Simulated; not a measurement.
**Hf2C, before and after**

Recipe of this trial structure of Hf2C: species swapped into a sheet modelled on a layer of CdCl2, with C on the Cd sites and Hf on the Cl sites. The dimensions are guesses.

The sheet is periodic along a and b; c holds vacuum. Symmetry isn't written into the files.

start.cif

```cif
data_structure
_symmetry_space_group_name_H-M 'P 1'
_symmetry_Int_Tables_number 1
_cell_length_a 4.1599
_cell_length_b 4.1599
_cell_length_c 17.0000
_cell_angle_alpha 90.000
_cell_angle_beta 90.000
_cell_angle_gamma 90.000
_cell_volume 294.19
loop_
_atom_site_label
_atom_site_type_symbol
_atom_site_fract_x
_atom_site_fract_y
_atom_site_fract_z
_atom_site_occupancy
Hf1 Hf 0.00000 0.50000 0.41373 1
Hf2 Hf 0.50000 0.00000 0.58627 1
C1 C 0.50000 0.50000 0.50000 1
```

Level of theory: DFT PBE, scalar-relativistic, plane waves, PAW. Cutoff 420 eV, Gaussian smearing, Γ-centred meshes. In-plane cell and atoms relax first on a coarse mesh and then on a finer one. In metals the finer mesh still leaves noise of several meV/atom or more. The steps can't lower the symmetry of their start. No spin polarisation.

end.cif

```cif
data_structure
_symmetry_space_group_name_H-M 'P 1'
_symmetry_Int_Tables_number 1
_cell_length_a 3.2393
_cell_length_b 3.2393
_cell_length_c 29.6666
_cell_angle_alpha 90.000
_cell_angle_beta 90.000
_cell_angle_gamma 90.000
_cell_volume 311.30
loop_
_atom_site_label
_atom_site_type_symbol
_atom_site_fract_x
_atom_site_fract_y
_atom_site_fract_z
_atom_site_occupancy
Hf1 Hf 0.00000 0.50000 0.24186 1
Hf2 Hf 0.50000 0.00000 0.33118 1
C1 C 0.50000 0.50000 0.28652 1
```

The symmetry stays p-4m2 (No. 59). The area per atom shrinks by 39.4 %, from 5.8 to 3.5 Å². The shortest distance goes from 2.55 Å (Hf–C) to 2.09 Å (Hf–C). The energy falls by about 1.8 eV/atom (the start's value is from the coarse mesh). The program sets the height of the box itself, so the height of the cell differs between start and end.

- Layer group: p-4m2 (No. 59)
- In-plane cell: a = 3.239 Å, b = 3.239 Å, γ = 90.0°
- Area per atom: 3.50 Å²
- Thickness between the outermost nuclei: 2.65 Å
- Energy over the elements: +0.72 eV/atom
- Gap on the 14×14×1 mesh of the 3-atom cell: 0 eV (a metal)

Energies over the elements count from the elements' standard structures at the same level, with no fitted energy shifts. The separate elements lie lower, so it is unstable against them.

The last run used Gaussian smearing of 0.10 eV. These runs have no spin–orbit coupling, which can matter for Hf. The reference form of C is held partly by dispersion forces, which this level lacks. Symmetry constrained the relaxation, so the result can be a saddle point. In all, the 4 runs took 7.1 min on 1 thread of Arm Neoverse V1, on a shared host.
